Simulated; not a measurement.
Method: DFT PBE, scalar-relativistic, plane waves, PAW, and for the lanthanide a 4f-in-core norm-conserving potential. All cells share a 630 eV cutoff and Γ-centred k meshes spaced at most about 0.3 Å⁻¹ (about 0.25 or finer for metals, 2π included). No spin polarisation.

Each guess is relaxed in cell and atoms at zero pressure, on a coarse mesh first where it starts far from rest and then on a converged one. The steps can't lower the symmetry of the start, but it can rise. Energies are static (0 K, no zero-point motion).

Two unrelaxed guesses for Dy3Hf:

A.

```
CELL_PARAMETERS angstrom
5.96953 0.00000 0.00000
0.00000 5.96953 0.00000
0.00000 0.00000 5.96953
ATOMIC_POSITIONS crystal
Dy 0.25000 0.00000 0.50000
Dy 0.50000 0.75000 0.00000
Dy 0.75000 0.00000 0.50000
Dy 0.50000 0.25000 0.00000
Dy 0.00000 0.50000 0.75000
Dy 0.00000 0.50000 0.25000
Hf 0.00000 0.00000 0.00000
Hf 0.50000 0.50000 0.50000
```

B.

```
CELL_PARAMETERS angstrom
0.00000 3.58418 3.58418
3.58418 0.00000 3.58418
3.58418 3.58418 0.00000
ATOMIC_POSITIONS crystal
Dy 0.25000 0.25000 0.25000
Dy 0.75000 0.75000 0.75000
Dy 0.50000 0.50000 0.50000
Hf 0.00000 0.00000 0.00000
```

Question: Which guess leads to the lower structure, and by how much?

Answer: B ends lower, by 122 meV/atom. A: Pm-3n at 26.6 Å³/atom → Pm-3n (A15 type) at 29.0 Å³/atom; B: Fm-3m at 23.0 Å³/atom → Fm-3m (BiF3 (D0_3) type) at 28.3 Å³/atom. Counting all near atoms (those within 1.25 times the shortest distance at each site; a plus sign parts nearer from farther groups), the end of A has Dy 2+12, Hf 12 and the end of B has Dy 8+6, Hf 8+6. End of A. Conventional cell: a = 6.147 Å. Around Dy lie 2 Dy at 3.07 Å, 4 Hf at 3.44 Å and 8 Dy at 3.76 Å; around Hf lie 12 Dy at 3.44 Å. End of B. Conventional cell: a = 7.675 Å. Dy on a site of symmetry -43m is surrounded by 4 Dy at 3.32 Å, 4 Hf at 3.32 Å and 6 Dy at 3.84 Å; Dy on a site of symmetry m-3m is surrounded by 8 Dy at 3.32 Å and 6 Hf at 3.84 Å; Hf has 8 Dy at 3.32 Å and 6 Dy at 3.84 Å.

Ends held by symmetry can be saddle points. Neither end is the lowest form computed: that has the Ni3Sn (D0_19) type, space group P6_3/mmc (No. 194) and lies 175 meV/atom below the better end. Even the lowest of the cells shown lies +0.27 eV/atom against the elements. These runs have no spin–orbit coupling, which can matter for Hf. Some candidate types were left out of the draw beforehand, so a known form may be missing.

The lanthanide is trivalent by construction, without f bands, f moments or other valences. The reference runs of the other elements, and any phases without the lanthanide, used 420 eV, which shifts energies against them by under 10 meV/atom. The lanthanide's reference is the lowest of its hcp, dhcp and fcc cells.
